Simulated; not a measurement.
# Rb3Sr2P3 polymorphs, one row open

The calculation used an electronic-structure code, DFT PBE, scalar-relativistic, plane waves, PAW. Settings: cutoff 420 eV, Γ-centred meshes spaced at most about 0.3 Å⁻¹, and about 0.25 Å⁻¹ or finer for metals (2π included), Gaussian smearing. No spin polarisation.

All energies are static (0 K, no zero-point motion). Rows are sorted by volume; energies count from the lowest form computed. Coordination counts P atoms around Rb and Sr (those within 1.25 times the shortest such distance or 1.15 times the sum of covalent radii; a plus sign parts nearer from farther groups; the shortest distance is added where it is long for a bond; a slash parts the counts of unlike sites). The table shows 5 of 7 forms computed.

| row | form | source | atoms | coordination | V (Å³/atom) | gap on mesh (eV) | ΔE (meV/atom) |
| --- | --- | --- | --- | --- | --- | --- | --- |
| 1 | R32 | invented | 8 | Rb 4, Sr 6 | 31.2 | 0 | 237 |
| 2 | Pmmm | invented | 8 | Rb 4/4+4, Sr 2+4 | 32.6 | 0 | ? |
| 3 | Cm | invented | 8 | Rb 5/6, Sr 3+1/5+1 | 33.4 | 0.52 | 0 |
| 4 | P-4m2 | invented | 8 | Rb 4+2 from 3.9 Å/6, Sr 4 | 33.7 | 0 | 224 |
| 5 | P4mm | invented | 8 | Rb 2+1/8 from 4.1 Å, Sr 4/5 | 40.0 | 0 | 241 |

The cell of row 2:

Space group Pmmm (No. 47). a = 3.854 Å, b = 5.467 Å, c = 12.384 Å, α = 90.00°, β = 90.00°, γ = 90.00°
```tsv
atom	site	symmetry	x	y	z
Rb	1b	mmm	0.5000	0.0000	0.0000
Rb	1g	mmm	0.0000	0.5000	0.5000
Rb	1e	mmm	0.0000	0.5000	0.0000
Sr	2q	mm2	0.0000	0.0000	0.3087
P	2t	mm2	0.5000	0.5000	0.2170
P	1d	mmm	0.5000	0.0000	0.5000
```

Question: How far above the lowest form does the open row lie?

Answer: 0.31 eV/atom, which puts it above row 5, the highest in the table. Counting P atoms around Rb and Sr, row 2 has Rb 4/4+4, Sr 2+4 and the lowest form (row 3) has Rb 5/6, Sr 3+1/5+1. The lowest form (row 3) holds P–P pairs (shortest 2.30 Å); in row 2 the shortest P–P distance is 3.85 Å.

An observed structure of this formula, if there is one, may be missing.

Kohn–Sham gaps at this level usually fall short of measured ones. Cells relaxed within their symmetry can be saddle points. Some structure types and database cells were kept out of the candidates from the start, so a known form may be missing.
